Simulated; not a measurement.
Theory: DFT PBE, scalar-relativistic, plane waves, PAW. All cells share a 420 eV cutoff and Γ-centred k meshes spaced at most about 0.3 Å⁻¹ (about 0.25 or finer for metals, 2π included). No spin polarisation.

Temperature and zero-point effects are left out.

**Question.** Which of these relaxed structures of Zr2Pd2Se is the lowest in energy?
A.

```cif
data_structure
_symmetry_space_group_name_H-M 'P4/nmm:1'
_symmetry_Int_Tables_number 129
_cell_length_a 4.0866
_cell_length_b 4.0866
_cell_length_c 12.7672
_cell_angle_alpha 90.000
_cell_angle_beta 90.000
_cell_angle_gamma 90.000
_cell_volume 213.22
loop_
_atom_site_label
_atom_site_type_symbol
_atom_site_symmetry_multiplicity
_atom_site_Wyckoff_symbol
_atom_site_fract_x
_atom_site_fract_y
_atom_site_fract_z
_atom_site_occupancy
Zr1 Zr 2 b 0.00000 0.00000 0.50000 1
Zr2 Zr 2 c 0.00000 0.50000 0.85926 1
Pd1 Pd 2 a 0.00000 0.00000 0.00000 1
Pd2 Pd 2 c 0.00000 0.50000 0.65421 1
Se1 Se 2 c 0.00000 0.50000 0.32634 1
```

B.

```cif
data_structure
_symmetry_space_group_name_H-M 'P6/mmm'
_symmetry_Int_Tables_number 191
_cell_length_a 4.9590
_cell_length_b 4.9590
_cell_length_c 5.1380
_cell_angle_alpha 90.000
_cell_angle_beta 90.000
_cell_angle_gamma 120.000
_cell_volume 109.42
loop_
_atom_site_label
_atom_site_type_symbol
_atom_site_symmetry_multiplicity
_atom_site_Wyckoff_symbol
_atom_site_fract_x
_atom_site_fract_y
_atom_site_fract_z
_atom_site_occupancy
Zr1 Zr 2 d 0.33333 0.66667 0.50000 1
Pd1 Pd 2 c 0.33333 0.66667 0.00000 1
Se1 Se 1 b 0.00000 0.00000 0.50000 1
```

C.

```cif
data_structure
_symmetry_space_group_name_H-M 'P6/mmm'
_symmetry_Int_Tables_number 191
_cell_length_a 4.4881
_cell_length_b 4.4881
_cell_length_c 7.8370
_cell_angle_alpha 90.000
_cell_angle_beta 90.000
_cell_angle_gamma 120.000
_cell_volume 136.71
loop_
_atom_site_label
_atom_site_type_symbol
_atom_site_symmetry_multiplicity
_atom_site_Wyckoff_symbol
_atom_site_fract_x
_atom_site_fract_y
_atom_site_fract_z
_atom_site_occupancy
Zr1 Zr 2 e 0.00000 0.00000 0.32210 1
Pd1 Pd 2 d 0.33333 0.66667 0.50000 1
Se1 Se 1 a 0.00000 0.00000 0.00000 1
```

D.

```cif
data_structure
_symmetry_space_group_name_H-M 'Pmmm'
_symmetry_Int_Tables_number 47
_cell_length_a 2.8628
_cell_length_b 5.6484
_cell_length_c 9.2976
_cell_angle_alpha 90.000
_cell_angle_beta 90.000
_cell_angle_gamma 90.000
_cell_volume 150.34
loop_
_atom_site_label
_atom_site_type_symbol
_atom_site_symmetry_multiplicity
_atom_site_Wyckoff_symbol
_atom_site_fract_x
_atom_site_fract_y
_atom_site_fract_z
_atom_site_occupancy
Zr1 Zr 1 e 0.00000 0.50000 0.00000 1
Zr2 Zr 1 a 0.00000 0.00000 0.00000 1
Pd1 Pd 2 q 0.00000 0.00000 0.26877 1
Se1 Se 1 d 0.50000 0.00000 0.50000 1
```

**Answer.** C. The next of these, A, lies 30 meV/atom higher. Forms: C P6/mmm; A P4/nmm; B P6/mmm; D Pmmm. Counting Pd or Zr atoms around Se (for each partner element, those within 1.25 times its shortest distance or 1.15 times the sum of covalent radii, where it is the nearest in units of that sum or under 1.3; a plus sign parts groups by distance over the sum of covalent radii): C has Se 2; A has Se 8+4; B has Se 6; D has Se 4. All come from invented guesses.

The k mesh leaves some 4 meV/atom of noise in the energy of each metallic cell. Cells relaxed within their symmetry can be saddle points. Some candidate types were left out of the draw beforehand, so a known form may be missing.
